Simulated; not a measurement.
# ZrSi (CrB type): equation of state

An exercise on one series of results from a longer session: the logs are not shown, and one member is left open.

Program: an electronic-structure code. Level of theory: DFT PBE, scalar-relativistic, plane waves, PAW. These are calculated values, not measurements.

## Starting point

Symmetry: Cmcm, No. 63, orthorhombic system. The conventional cell has a = 3.777 Å, b = 9.961 Å, c = 3.766 Å, α = 90.00°, β = 90.00°, γ = 90.00°. Zr (site symmetry m2m) has 7 Si at 2.75 to 2.92 Å in its first shell of neighbours. Around Si (site symmetry m2m) lie 2 Si at 2.45 Å and 7 Zr at 2.75 to 2.92 Å.

Structure file:

```cif
data_structure
_symmetry_space_group_name_H-M 'Cmcm'
_symmetry_Int_Tables_number 63
_cell_length_a 3.7768
_cell_length_b 9.9611
_cell_length_c 3.7660
_cell_angle_alpha 90.000
_cell_angle_beta 90.000
_cell_angle_gamma 90.000
_cell_volume 141.68
loop_
_atom_site_label
_atom_site_type_symbol
_atom_site_symmetry_multiplicity
_atom_site_Wyckoff_symbol
_atom_site_fract_x
_atom_site_fract_y
_atom_site_fract_z
_atom_site_occupancy
Zr1 Zr 4 c 0.00000 0.14515 0.75000 1
Si1 Si 4 c 0.00000 0.42108 0.75000 1
```

An earlier run at PBE left this cell at 17.710 Å³/atom and 0.00 GPa (10×10×10 mesh).

Volume factors to run: 0.980, 1.020, 0.960, 1.040, 1.070, 1.100, 0.945.

Set-up of the first run:

input.yaml reads:

```yaml
crystal:
  lattice:
    - [1.8757494534, -4.9471112679, 0.0]
    - [1.8757494534, 4.9471112679, 0.0]
    - [0.0, 0.0, 3.7407133194]
  atoms:
    - { symbol: Zr, position: [0.8548547091, 0.1451452909, 0.25] }
    - { symbol: Zr, position: [0.1451452909, 0.8548547091, 0.75] }
    - { symbol: Si, position: [0.5789163636, 0.4210836364, 0.25] }
    - { symbol: Si, position: [0.4210836364, 0.5789163636, 0.75] }
basis:
  ecutwfc: 420
  ecutrho_ratio: 4
kpoints:
  mp_grid: { grid: [10, 10, 10] }
hamiltonian:
  xc: pbe
scf:
  occupations: { method: gaussian, width: 0.05 }
output:
  forces: true
  stress: true
  eigenvalues: true
relax:
  f_tol: 0.01
  max_steps: 40
  cell: { stress_tol: 0.1, fix: [volume] }
```

Run with:

```
> dft run input.yaml --threads 2 --pin off --max-ram 2662MiB --backend cpu --events-out ev --progress --plain --runs-dir out
```

Among the steps run: Volume × 0.980; At 1.020 of the relaxed volume; At 0.960 of the relaxed volume; Volume × 1.040; Volume × 1.070; Volume × 1.100; At 0.945 of the relaxed volume.

One of the session's tables, all rows but one given; the rest of the session is left out.

It belongs to the step «The fit». 

| volume (Å³/atom) | energy (meV/atom) | pressure (GPa) |
| --- | --- | --- |
| 16.736 | 26.22 | 9.05 |
| 17.002 | ? | ? |
| 17.356 | 3.26 | 3.00 |
| 17.710 | 0.00 | 0.00 |
| 18.064 | 3.04 | -2.71 |
| 18.419 | 11.77 | -5.15 |
| 18.950 | 34.31 | -8.36 |
| 19.481 | 66.70 | -11.10 |

**Question.** Estimate the row for volume (Å³/atom) = 17.002.

Worked estimate for «energy (meV/atom)». A straight line through the neighbours (16.736, 26.22) and (17.356, 3.26) gives 26.22 + (3.26 − 26.22) × (17.002 − 16.736) / (17.356 − 16.736) = 16.37; a parabola fitted to 3 rows on both sides gives 13.68.

As computed: energy (meV/atom): 13.50; pressure (GPa): 6.33. In «energy (meV/atom)» the line misses by +2.87 and the parabola by +0.18.

Wall-clock times with 4 atoms in the input, where recorded: PBE fixed-volume relaxation (7 runs), 54 to 66 s each; PBE single point, 85 s. They ran on 2 threads of Arm Neoverse N1. This isn't a like-for-like benchmark. The hosts were shared, and the program was a development build.
